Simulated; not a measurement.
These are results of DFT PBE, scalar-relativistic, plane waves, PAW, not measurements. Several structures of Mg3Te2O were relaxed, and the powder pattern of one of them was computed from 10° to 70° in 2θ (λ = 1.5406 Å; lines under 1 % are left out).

Cu Kα1 powder pattern (kinematic, no thermal factors).
2θ (°) (relative intensity): 13.49 (14), 17.94 (22), 22.19 (22), 26.34 (93), 26.99 (100), 27.18 (16), 29.46 (38), 30.29 (21), 33.57 (18), 36.33 (6), 38.21 (3), 38.67 (30), 40.51 (6), 40.61 (15), 41.27 (17), 43.01 (20), 43.71 (6), 45.26 (52), 45.28 (1), 46.95 (4), 50.01 (28), 51.14 (29), 51.62 (6), 51.67 (3), 51.84 (6), 53.51 (4), 54.21 (10), 55.63 (8), 55.76 (12), 56.12 (9), 57.53 (3), 58.00 (1), 58.87 (2), 61.13 (10), 63.00 (4), 63.29 (1), 63.44 (1), 64.67 (7), 66.46 (7), 67.14 (1), 68.05 (5), 69.29 (6), 69.42 (3), 69.57 (5)

Task: Which structure gives it?
A.

Space group P-3m1 (No. 164). a = 3.873 Å, b = 3.873 Å, c = 9.503 Å, α = 90.00°, β = 90.00°, γ = 120.00°
| atom | site | symmetry | x | y | z |
| --- | --- | --- | --- | --- | --- |
| Mg | 2d | 3m. | 0.6667 | 0.3333 | 0.6170 |
| Mg | 1a | -3m. | 0.0000 | 0.0000 | 0.0000 |
| Te | 2d | 3m. | 0.6667 | 0.3333 | 0.1901 |
| O | 1b | -3m. | 0.0000 | 0.0000 | 0.5000 |

B.

Space group P4mm (No. 99). a = 4.458 Å, b = 4.458 Å, c = 7.103 Å, α = 90.00°, β = 90.00°, γ = 90.00°
```
atom  site  symmetry       x       y       z
  Mg    2c      2mm. 0.5000  0.0000  0.6217
  Mg    1b       4mm  0.5000  0.5000  0.2987
  Te    2c      2mm. 0.5000  0.0000  0.0389
   O    1a       4mm  0.0000  0.0000  0.6020
```

C.

Space group Imm2 (No. 44). a = 4.203 Å, b = 13.114 Å, c = 5.335 Å, α = 90.00°, β = 90.00°, γ = 90.00°
```tsv
atom	site	symmetry	x	y	z
Mg	4d	m..	0.0000	0.1317	0.1803
Mg	2b	mm2	0.5000	0.0000	0.8528
Te	4d	m..	0.5000	0.1606	0.5089
O	2a	mm2	0.0000	0.0000	0.9988
```

Result: C. Its strongest line, at 2θ = 26.99°, has d = λ/(2 sin θ) = 3.301 Å and is the (1 0 1) reflection of the conventional Imm2 cell with a = 4.203 Å, b = 13.114 Å, c = 5.335 Å. The others have their strongest lines at 32.7° (A); 12.5° (B).

The cells needn't be stable.
